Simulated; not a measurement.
# Rutile alloy of SnO2 and TiO2 (18 of 24 Sn sites exchanged), 72 atoms

PAW, plane waves. PBEsol relaxation of cell lengths and atoms (angles held) at the single k point (½, ½, ½); single points on the relaxed atoms at the Γ point alone, onto which points of the small cell's zone fold. Arrangement: quasirandom. No spin–orbit coupling unless named.

Relaxed structure:

```yaml
crystal:
  lattice:
    - [9.30797, 0.00000, 0.00000]
    - [0.00000, 9.31463, 0.00000]
    - [0.00000, 0.00000, 8.99725]
  atoms:
    - { symbol: Ti, position: [0.00091, 0.00268, 0.00788] }
    - { symbol: Ti, position: [0.00394, 0.00182, 0.32763] }
    - { symbol: Ti, position: [0.01455, 0.50236, 0.99260] }
    - { symbol: Ti, position: [0.98816, 0.48422, 0.67202] }
    - { symbol: Ti, position: [0.50441, 0.99702, 0.00671] }
    - { symbol: Ti, position: [0.49869, 0.00403, 0.33325] }
    - { symbol: Ti, position: [0.48806, 0.99965, 0.66637] }
    - { symbol: Ti, position: [0.49969, 0.49800, 0.33412] }
    - { symbol: Ti, position: [0.25034, 0.24630, 0.16970] }
    - { symbol: Ti, position: [0.25021, 0.25371, 0.49916] }
    - { symbol: Ti, position: [0.25396, 0.24069, 0.83784] }
    - { symbol: Ti, position: [0.26097, 0.75804, 0.17242] }
    - { symbol: Ti, position: [0.24277, 0.74706, 0.50548] }
    - { symbol: Ti, position: [0.24533, 0.75132, 0.83588] }
    - { symbol: Ti, position: [0.75580, 0.25772, 0.15930] }
    - { symbol: Ti, position: [0.74399, 0.23820, 0.49331] }
    - { symbol: Ti, position: [0.74468, 0.24155, 0.83295] }
    - { symbol: Ti, position: [0.75945, 0.74527, 0.16776] }
    - { symbol: Sn, position: [0.00307, 0.00436, 0.66717] }
    - { symbol: Sn, position: [0.00281, 0.49840, 0.33179] }
    - { symbol: Sn, position: [0.49749, 0.49877, 0.00362] }
    - { symbol: Sn, position: [0.49654, 0.49779, 0.66350] }
    - { symbol: Sn, position: [0.74802, 0.75217, 0.49456] }
    - { symbol: Sn, position: [0.75017, 0.75384, 0.83777] }
    - { symbol: O, position: [0.15390, 0.15127, 0.99899] }
    - { symbol: O, position: [0.15257, 0.15531, 0.33278] }
    - { symbol: O, position: [0.15780, 0.15589, 0.66686] }
    - { symbol: O, position: [0.15382, 0.65232, 0.99939] }
    - { symbol: O, position: [0.15472, 0.66002, 0.33307] }
    - { symbol: O, position: [0.15544, 0.65711, 0.66615] }
    - { symbol: O, position: [0.65138, 0.15325, 0.00039] }
    - { symbol: O, position: [0.65131, 0.14961, 0.33402] }
    - { symbol: O, position: [0.65203, 0.15313, 0.66550] }
    - { symbol: O, position: [0.65087, 0.65606, 0.01053] }
    - { symbol: O, position: [0.65111, 0.64873, 0.32038] }
    - { symbol: O, position: [0.64934, 0.65344, 0.66699] }
    - { symbol: O, position: [0.34393, 0.34089, 0.99947] }
    - { symbol: O, position: [0.34429, 0.34679, 0.33268] }
    - { symbol: O, position: [0.34426, 0.34133, 0.66695] }
    - { symbol: O, position: [0.34861, 0.84749, 0.00209] }
    - { symbol: O, position: [0.34787, 0.85219, 0.33014] }
    - { symbol: O, position: [0.34374, 0.85181, 0.66651] }
    - { symbol: O, position: [0.84509, 0.34704, 0.00217] }
    - { symbol: O, position: [0.84493, 0.34186, 0.33098] }
    - { symbol: O, position: [0.84871, 0.34168, 0.66706] }
    - { symbol: O, position: [0.85093, 0.85401, 0.01016] }
    - { symbol: O, position: [0.85302, 0.85098, 0.32239] }
    - { symbol: O, position: [0.84835, 0.85222, 0.66595] }
    - { symbol: O, position: [0.10182, 0.39825, 0.15610] }
    - { symbol: O, position: [0.10170, 0.39918, 0.50869] }
    - { symbol: O, position: [0.09766, 0.40106, 0.83278] }
    - { symbol: O, position: [0.10051, 0.90734, 0.16645] }
    - { symbol: O, position: [0.10080, 0.90275, 0.48962] }
    - { symbol: O, position: [0.09927, 0.90006, 0.84361] }
    - { symbol: O, position: [0.59715, 0.39565, 0.17635] }
    - { symbol: O, position: [0.60025, 0.39943, 0.48896] }
    - { symbol: O, position: [0.60357, 0.39837, 0.83374] }
    - { symbol: O, position: [0.59587, 0.90753, 0.16663] }
    - { symbol: O, position: [0.58994, 0.90744, 0.49912] }
    - { symbol: O, position: [0.59139, 0.90971, 0.83389] }
    - { symbol: O, position: [0.40120, 0.09868, 0.16585] }
    - { symbol: O, position: [0.40137, 0.09900, 0.49941] }
    - { symbol: O, position: [0.40054, 0.09753, 0.83265] }
    - { symbol: O, position: [0.39624, 0.59949, 0.17671] }
    - { symbol: O, position: [0.40019, 0.60280, 0.48842] }
    - { symbol: O, position: [0.39630, 0.60334, 0.83393] }
    - { symbol: O, position: [0.90531, 0.09946, 0.16685] }
    - { symbol: O, position: [0.89932, 0.09928, 0.48945] }
    - { symbol: O, position: [0.89974, 0.10108, 0.84364] }
    - { symbol: O, position: [0.90312, 0.60006, 0.15604] }
    - { symbol: O, position: [0.90344, 0.59420, 0.50865] }
    - { symbol: O, position: [0.90662, 0.59267, 0.83323] }
```

(1) What are the mean bond lengths by pair (pairs within 1.2 times the sum of covalent radii, less contacts 15 % beyond the pair's median; cation–cation pairs of compounds aside; long ionic contacts are cut short by that bound)?

(2) What gap lies between the top filled and the lowest empty level in the single points?

Results:

(1) O–Sn 2.049 ± 0.017 Å (standard deviation, 36 bonds); O–Ti 1.967 ± 0.063 Å (standard deviation, 108 bonds).

(2) HSE06 3.66 eV (6.5 min on 7 threads of Neoverse-V2).
